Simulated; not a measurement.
Theory: DFT PBE, scalar-relativistic, plane waves, PAW. All cells share a 420 eV cutoff and Γ-centred k meshes spaced at most about 0.3 Å⁻¹ (about 0.25 or finer for metals, 2π included). Spin is collinear.

All energies are static (0 K, no zero-point motion).

Two forms of TiGaC₆N₆ were relaxed alike.

1. (parallel moments up to 0.6 μB)

```
Ti Ga C N
1.0
     0.00000    5.38770    5.38770
     5.38770    0.00000    5.38770
     5.38770    5.38770    0.00000
Ti Ga C N
1 1 6 6
Direct
  0.00000 0.00000 0.00000
  0.50000 0.50000 0.50000
  0.79710 0.20290 0.20290
  0.20290 0.79710 0.20290
  0.20290 0.20290 0.79710
  0.20290 0.79710 0.79710
  0.79710 0.20290 0.79710
  0.79710 0.79710 0.20290
  0.68890 0.31111 0.31111
  0.31111 0.68890 0.31111
  0.31111 0.31111 0.68890
  0.31111 0.68890 0.68890
  0.68890 0.31111 0.68890
  0.68890 0.68890 0.31111
```

2. (parallel moments up to 0.6 μB)

```
Ti Ga C N
1.0
     0.00000    5.39103    5.39103
     5.39103    0.00000    5.39103
     5.39103    5.39103    0.00000
Ti Ga C N
1 1 6 6
Direct
  0.50000 0.50000 0.50000
  0.00000 0.00000 0.00000
  0.80185 0.19814 0.19814
  0.19814 0.80185 0.19814
  0.19814 0.19814 0.80185
  0.19814 0.80185 0.80185
  0.80185 0.19814 0.80185
  0.80185 0.80185 0.19814
  0.69354 0.30646 0.30646
  0.30646 0.69354 0.30646
  0.30646 0.30646 0.69354
  0.30646 0.69354 0.69354
  0.69354 0.30646 0.69354
  0.69354 0.69354 0.30646
```

Question: Which arrangement of the elements on these sites is preferred, and by what margin?

Answer: Cell 2 is lower, by 42 meV/atom. The two share one framework of sites and differ in which element sits where. Cell 1 has space group Fm-3m (No. 225), 22.3 Å³/atom and no gap on its mesh; cell 2 has space group Fm-3m (No. 225), 22.4 Å³/atom and no gap. The shortest distance is 1.17 Å (C–N) in cell 1 and 1.17 Å (C–N) in cell 2. Even the lower one lies +0.23 eV/atom against the reference forms of the elements (uncorrected), so neither is stable at this level. In cell 1, Ti has 6 C at 2.19 Å; Ga is surrounded by 6 N at 2.04 Å; C has 1 N at 1.17 Å and 1 Ti at 2.19 Å; N has 1 C at 1.17 Å and 1 Ga at 2.04 Å. In cell 2, Ti is surrounded by 6 N at 2.09 Å; Ga is surrounded by 6 C at 2.14 Å; C is surrounded by 1 N at 1.17 Å and 1 Ga at 2.14 Å; N has 1 C at 1.17 Å and 1 Ti at 2.09 Å. Both come from invented guesses.

In such compounds of Ti a zero gap at this level may well be an artefact, since no Hubbard U is applied. The magnetic state reached may not be the lowest. Cells relaxed within their symmetry can be saddle points.
